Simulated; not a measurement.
Trial structure of SiGeS3, not yet relaxed:

Space group Pm-3m (No. 221). a = 4.698 Å, b = 4.698 Å, c = 4.698 Å, α = 90.00°, β = 90.00°, γ = 90.00°
```tsv
atom	site	symmetry	x	y	z
Si	1a	m-3m	0.0000	0.0000	0.0000
Ge	1b	m-3m	0.5000	0.5000	0.5000
S	3d	4/mm.m	0.5000	0.0000	0.0000
```

These are results of DFT PBE, scalar-relativistic, plane waves, PAW, not measurements. Settings: cutoff 420 eV, Γ-centred mesh 4×4×4 on the computed 5-atom cell, Gaussian smearing of 0.10 eV; no spin polarisation.

Energies over the elements count from the elements' standard structures at the same level, with no fitted energy shifts.

Question: How far from equilibrium is it?

Answer: The pressure is -6.0 GPa (it wants to contract), the largest force is 0.00 eV/Å (symmetry fixes the atoms), and the energy is +0.21 eV/atom against the elements. The shortest distance is 2.35 Å.

Question: Is it a good guess?

Answer: A fair one: relaxing gains under 0.1 eV/atom (the start's value is from the coarse mesh, so the gain is rough) in 9 ionic steps and ends at +0.19 eV/atom on the finer mesh. The symmetry stays Pm-3m (No. 221). The end has the cubic perovskite type. The volume per atom shrinks by 9.2 %, from 20.7 to 18.8 Å³. The shortest distance goes from 2.35 Å (Si–S) to 2.27 Å (Si–S). Conventional cell: a = 4.549 Å. Si has 6 S at 2.27 Å; Ge has 12 S at 3.22 Å (long against covalent radii, as for large ions); S has 2 Si at 2.27 Å, 4 Ge at 3.22 Å and 8 S at 3.22 Å.

The last run used an 8×8×8 mesh for its 5-atom cell and Gaussian smearing of 0.10 eV. The reference form of S is held partly by dispersion forces, which this level lacks. The relaxation can't lower the symmetry of the start, and the grade says only how near the guess is to its own end. Symmetry constrained the relaxation, so the result can be a saddle point. Another cell of SiGeS3 relaxed alike, in Amm2, lies 0.63 eV/atom lower, so this cell isn't the stable form at this level.

Wall-clock times with 5 atoms in the input, where recorded: PBE single point, 3.8 s; PBE cell relaxation (3 runs), 20 s to 4.6 min each. They ran on one thread of Intel Xeon at 2.5 GHz (Skylake/Cascade Lake). Launch command: `dft run input.yaml --threads 1 --pin off --max-ram 2560MiB --backend cpu --events-out ev --progress --plain --runs-dir out`. Each time covers all that its run computed. The hosts were shared with other jobs. The program was a development build.
